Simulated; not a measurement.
Is this AlCu3 structure a true minimum?

The cell was found from a structure generator's guess, not taken from experiment.

The calculation used an electronic-structure code, DFT PBE, scalar-relativistic, plane waves, PAW. Plane waves to 420 eV, a k mesh through Γ of 12×12×16 on the computed 4-atom cell and Gaussian smearing (0.10 eV); no spin polarisation.

The cell below (4 atoms, space group Pm-3m (No. 221)) is relaxed within its symmetry.

```
Al Cu
1.0
     2.60533   -2.60534    0.00000
     2.60533    2.60534    0.00000
     0.00000    0.00000    3.69136
Al Cu
1 3
Direct
  0.00000 0.00000 0.00000
  0.00000 0.50000 0.50000
  0.50000 0.50000 0.00000
  0.50000 0.00000 0.50000
```

For the test a repeat of it with 8 atoms (edges 3.68, 3.69, 7.37 Å) was strained at random (σ = 1.5 % a component), the atoms were moved at random (σ = 0.10 Å), and all was relaxed again on a coarse 6×6×4 mesh (in the run’s order of axes) with 0.20 eV smearing, with no symmetry imposed.

Q: Is the structure stable against such a distortion?

A: It returns, within 1 meV/atom of the unmoved cell on that mesh and with the same symmetry when read at 0.1 Å (P4/mmm at 0.01 Å, so small strains and shifts remain). So it is stable against the distortions that fit this cell and that this random move excites. Modes that don't fit the cell aren't tested.

Wall-clock times, where recorded: PBE single point (8 atoms), 24 s; PBE cell relaxation (2 runs, 4 to 8 atoms), 6 to 23 min each. They ran on one thread of Arm Neoverse V2. The times give a sense of scale, and aren't a controlled comparison. The hosts were shared with other jobs. The program was a development build.
